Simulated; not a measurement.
## MnN (zincblende structure, lowered slightly to I-4m2 when read at 0.01 Å)

Level of theory: DFT, PBE, scalar-relativistic, collinear spin; plane waves to 420 eV with PAW datasets, Γ-centred 12×12×6 mesh, 0.05 eV Gaussian smearing. The datasets are the program's generated set soft_2.

```
CELL_PARAMETERS angstrom
0.00000 2.14468 2.14468
4.31287 2.14468 2.14468
4.31287 4.28935 0.00000
ATOMIC_POSITIONS crystal
Mn 0.00000 0.00000 0.00000
N 0.25000 0.25000 0.00000
Mn 0.00000 0.00000 0.50000
N 0.25000 0.25000 0.50000
```

The start was a prototype's sites filled with these elements, not a measured cell.

Magnetic state: antiferromagnetic, site spin moments Mn 1.36, -1.36 μB.

The run above is the reference. The same cell was run again with other input settings; several of them aren't fit for production, so the rows show the settings' effect and aren't properties of the material.

| keys changed | outcome | ΔE (meV/atom) | P (GPa) | gap on the mesh (eV) | cell moment (μB) | largest force component (eV/Å) | SCF iterations | rough core-seconds | new warnings |
| --- | --- | --- | --- | --- | --- | --- | --- | --- | --- |
| none (reference) | converged | 0.0 | -0.1 | metal | 0.00 | 0.000 | – | – | – |
| accuracy: "medium" | converged | 0.0 | -0.1 | metal | 0.00 | 0.000 | 14 | 30 | anti translation declined |
| scf.eigensolver.kind: "davidson"; accuracy: "medium" | converged | 0.0 | -0.1 | metal | 0.00 | 0.000 | 15 | 50 | anti translation declined |

ΔE is the energy with the smearing extrapolated to zero. It is left out where the change alters the Hamiltonian or the spin treatment. The varied runs start from atomic densities (corrected by the program's trained start where that serves), with the default search for lower states unless a row changes it, while the reference went on from a saved state, so a magnet may end in another state whatever the setting.

(1) What happens with these changes: hamiltonian.dispersion: "d3bjatm"?

(2) What happens with these changes: basis.ecutwfc: 420 → "450 eV"; kpoints.mp_grid.grid: [12, 12, 6] → [8, 8, 4]; scf.occupations.method: "gaussian" → "methfessel_paxton"; scf.occupations.width: 0.05 → 0.3?

Answers:

(1) outcome converged, P (GPa) -3.3, gap on the mesh (eV) metal, cell moment (μB) 0.00, largest force component (eV/Å) 0.000, SCF iterations 14, rough core-seconds 40, new warnings anti translation declined.

(2) outcome converged, ΔE (meV/atom) 1.9, P (GPa) 0.1, gap on the mesh (eV) metal, cell moment (μB) 0.00, largest force component (eV/Å) 0.000, SCF iterations 18, rough core-seconds 19, new warnings anti translation declined.

The pair part of a dispersion correction pulls inward (a three-body part mostly pushes out), and in metals and ionic crystals with large ions it often overbinds.

At this volume the pressure is -0.08 GPa.

Of the reference: The run wasn't fully tested for a lower electronic state. Site moments are of spin, integrated over atomic spheres.

Hardware used for the timed runs behind this: 2 threads of Arm Neoverse V2. The hosts were shared, and the program was a development build.
